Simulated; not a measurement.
SnSe (NiAs type) was put through the program (plane waves). Cell and atoms come from a relaxation with r2SCAN.

The cell given to it:
```cif
data_structure
_symmetry_space_group_name_H-M 'P 1'
_symmetry_Int_Tables_number 1
_cell_length_a 4.1382
_cell_length_b 4.1382
_cell_length_c 7.4841
_cell_angle_alpha 90.000
_cell_angle_beta 90.000
_cell_angle_gamma 120.000
_cell_volume 110.99
loop_
_atom_site_label
_atom_site_type_symbol
_atom_site_fract_x
_atom_site_fract_y
_atom_site_fract_z
_atom_site_occupancy
Sn1 Sn 0.00000 0.00000 0.00000 1
Sn2 Sn 0.00000 0.00000 0.50000 1
Se1 Se 0.33333 0.66667 0.25000 1
Se2 Se 0.66667 0.33333 0.75000 1
```

Main lines of the log:
```
scf.n_extra_bands = 5 over 30 filled bands (N_el = 60.0): the run solves 35 bands
Pseudopotential: Sn, paw, valence charge 14, recommended cutoff 500 eV
Pseudopotential: Se, paw, valence charge 16, recommended cutoff 500 eV
Crystal: 4 atoms, lattice volume = 110.993 Å³
Basis set: ecut = 500 eV, 2841 PW (Γ)
Bands: 35, of which v1, the nominal top of the filled ones, is band 30 counted from 1 (29 counted from 0)
Symmetry: 24 space group operations
Space group: P63/mmc (ITA 194)
k-points: 57 of 576
preconditioner: auto → LDOS  [σ=0.020 eV  ℏωp=15.8 eV  β→1.0]
Free energy (F): -23034.884251 eV
Internal energy: -23034.883098 eV  (E = F + TS)
E sigma→0 (E₀):  -23034.883674 eV
Entropy (-TS):   -0.001153 eV (-0.288 meV/atom)
Fermi energy:    9.259868 eV
--- Forces (eV/Å), atoms counted from 1 ---
  atom   1  Sn      0.00000      0.00000      0.00000
  atom   2  Sn      0.00000      0.00000      0.00000
  atom   3  Se      0.00000      0.00000      0.00000
  atom   4  Se      0.00000      0.00000      0.00000
--- Stress (GPa, compression-positive) ---
       -0.197044       0.000000       0.000000
        0.000000      -0.197044       0.000000
        0.000000       0.000000      -0.032429
  P = ⅓ Tr σ = -0.1422 GPa (-1.422 kbar)
--- Band table (eV; the first three rows and the last of 57) ---
  k-point 0: bands = […, 5.8208, 6.6200, 6.6200, 6.9709, 6.9709, 9.0681, 10.0989, 11.7432, 11.7432, 11.8051, …]
  k-point 1: bands = […, 6.4554, 6.6732, 6.6732, 6.9222, 6.9222, 8.4756, 10.6948, 11.6771, 11.6771, 11.7281, …]
  k-point 2: bands = […, 6.7998, 6.7998, 6.7998, 6.7998, 7.5043, 7.5043, 11.6360, 11.6360, 11.6360, 11.6360, …]
  k-point 56: bands = […, 3.8200, 3.8200, 6.2576, 6.2576, 6.7615, 6.7615, 9.0027, 9.0027, 12.6899, 12.6899, …]
```

Levels at the listed points, from bands.tsv (eV from the Fermi energy, bands near the gap, counted from 0):
```tsv
# k_distance	band_25	band_26	band_27	band_28	band_29	band_30	band_31	band_32	band_33
# fermi_ev = 9.259868
# [0, 0, 0] at k_distance = 0.000000
# [0.5, 0, 0] at k_distance = 0.876608
# [0.3333333333, 0.3333333333, 0] at k_distance = 1.382718
# [0, 0, 0.5] at k_distance = 2.478527
# [0.5, 0, 0.5] at k_distance = 3.355135
# [0.3333333333, 0.3333333333, 0.5] at k_distance = 3.861245
# [0, 0.0833333333, 0] at k_distance = 4.844095
# levels_relative_to = fermi_ev
0.000	-2.640	-2.640	-2.289	-2.289	-0.192	0.839	2.483	2.483	2.545
0.877	-5.299	-3.963	-2.521	-2.215	-1.030	-0.359	0.926	1.721	3.533
1.383	-4.636	-4.636	-4.489	-4.489	0.279	2.304	2.304	2.456	2.456
2.479	-2.460	-2.460	-2.460	-1.756	-1.756	2.376	2.376	2.376	2.376
3.355	-4.160	-3.398	-3.398	-3.303	-3.303	1.910	1.910	2.561	2.561
3.861	-5.440	-3.002	-3.002	-2.498	-2.498	-0.257	-0.257	3.430	3.430
4.844	-2.881	-2.805	-2.385	-2.251	0.189	0.277	2.305	2.326	2.716
```
In order the rows are Γ, M, K, A, L, H, Γ–M (0.17).

Question: Reconstruct the input.

Answer:
```yaml
crystal:
  # lattice and atoms as above
kpoints:
  mp_grid: { grid: [12, 12, 4] }
  band_path:
    path:
      - [0.0, 0.0, 0.0]
      - [0.5, 0.0, 0.0]
      - [0.3333333333, 0.3333333333, 0.0]
      - [0.0, 0.0, 0.5]
      - [0.5, 0.0, 0.5]
      - [0.3333333333, 0.3333333333, 0.5]
      - [0.0, 0.0833333333, 0.0]
    npoints: 1
hamiltonian:
  xc: r2scan
scf:
  occupations: { method: fermi_dirac, width: 0.02 }
  n_extra_bands: 5
output:
  forces: true
  stress: true
  eigenvalues: true
```
The cutoff of 500 eV is the one that these potentials recommend for a meta-GGA. A single point prints forces and stress when the output block asks for them. The lines shown narrow the functional down without fixing it; this is the one that was run. Keys that aren't typed take their defaults; thresholds and the kind of smearing can't be read off these lines.

With r2SCAN the bands overlap by 0.64 eV (counted from 1, band 30 peaks at K and band 31 bottoms out at M): no gap.

Run as `dft run input.yaml --threads 2 --pin off --max-ram 2211MiB --backend cpu --events-out ev --progress --plain --runs-dir out`.

Spin-unpolarised throughout. Whether this structure exists isn't addressed.

Spin-orbit coupling is left out, which matters wherever the heavy atoms make up the band edges.

Where bands overlap, v1 and c1 are numbered by the electron count and aren't everywhere filled or empty.

Where bands overlap the cell is a metal at that level, and these k meshes limit energies, forces and stress.

Time and hardware: 4 timed runs behind this (inputs of 4 atoms) needed 23 s to 2.8 min of wall time each, on 2 threads (processor not recorded). Among them: r2SCAN single point, 34 s; r2SCAN relaxation, 61 s. This isn't a like-for-like benchmark. The program was a development build.
